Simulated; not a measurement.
YN in the rocksalt structure, relaxed with r2SCAN. The symmetry is Fm-3m (No. 225, cubic); conventional cell a = 4.896 Å, 14.67 Å³ an atom. Y is surrounded by 6 N at 2.45 Å; N is surrounded by 6 Y at 2.45 Å.

The axes x, y and z are those of this cell:
```yaml
crystal:
  lattice:
    - [0.00000, 2.44805, 2.44805]
    - [2.44805, 0.00000, 2.44805]
    - [2.44805, 2.44805, 0.00000]
  atoms:
    - { symbol: Y, position: [0.00000, 0.00000, 0.00000] }
    - { symbol: N, position: [0.50000, 0.50000, 0.50000] }
```

Unstrained: r2SCAN gives an indirect gap of 0.582 eV, from Γ to X; the least direct gap is 0.983 eV at X. With HSE06 the valence top lies at Γ and the conduction bottom at X, 1.094 eV higher; the smallest vertical gap, at X, is 1.561 eV. Meshes: r2SCAN 10×10×10, HSE06 6×6×6. Strains are changes of length per length. After each strain the atoms were relaxed again with r2SCAN within the symmetry that the strain leaves, so tilts or polar shifts that break it weren't tested; points keep the names that they have in the unstrained zone. The values are computed, spin-unpolarised, and not measurements.

Task: Estimate what epitaxial -2.5 % in the plane normal to [111], free normal strain +1.20 % does to the gap.

Result: r2SCAN: the gap goes from 0.582 to 0.442 eV (-0.140 eV); with r2SCAN the top three valence levels at Γ, degenerate before, become 2+1 from the top over 174 meV. HSE06: the gap goes from 1.094 to 0.952 eV (-0.142 eV). The r2SCAN energy rises by 23.1 meV an atom.

Task: Apply uniaxial +2.5 % along z, other directions held. How far does the gap move, against the unstrained cell?

Result: r2SCAN: the gap goes from 0.582 to 0.569 eV (-0.013 eV); with r2SCAN the top three valence levels at Γ, degenerate before, become 2+1 from the top over 93 meV. HSE06: the gap goes from 1.094 to 1.094 eV (0.000 eV). The r2SCAN energy rises by 8.7 meV an atom.

Task: One strain changed the r2SCAN stress by xx -8.89, yy -8.89, zz -8.89 GPa (compression positive) and the gap by +0.090 eV (r2SCAN), +0.092 eV (HSE06). Which kind of strain was it, and roughly how large?

Result: Isotropic +2.0 % on every length. The pattern of the stress gives the kind; the size needs the stiffness, so it is an estimate.

Task: Estimate what uniaxial -4.0 % along [111], other directions held does to the gap.

Result: r2SCAN: the gap goes from 0.582 to 0.380 eV (-0.202 eV); with r2SCAN the top three valence levels at Γ, degenerate before, become 1+2 from the top over 174 meV. HSE06: the gap goes from 1.094 to 0.888 eV (-0.206 eV). The r2SCAN energy rises by 25.7 meV an atom.

Task: One strain changed the r2SCAN stress by xx -11.66, yy -11.66, zz +0.02 GPa (compression positive) and the gap by -0.176 eV (r2SCAN), -0.123 eV (HSE06). Which kind of strain was it, and roughly how large?

Result: Epitaxial +4.0 % in the xy plane, free normal strain -1.90 %. The pattern of the stress gives the kind; the size needs the stiffness, so it is an estimate.

The meshes of the hybrids are coarse, so their gaps aren't converged to the digits shown.

The splittings at Γ are without spin-orbit coupling, which regroups them where it is of like size or larger.

Wall-clock times with 2 atoms in the input: r2SCAN single point (6 runs), 2.4 to 4.5 s each; HSE06 single point (6 runs), 30 to 35 s each. They ran on 2 threads of Arm Neoverse V1. Launch command: `dft run input.yaml --threads 2 --pin off --max-ram 2211MiB --backend cpu --events-out ev --progress --plain --runs-dir out`. The times give a sense of scale, and aren't a controlled comparison. The hosts were shared, so the times are rough. The program was a development build.
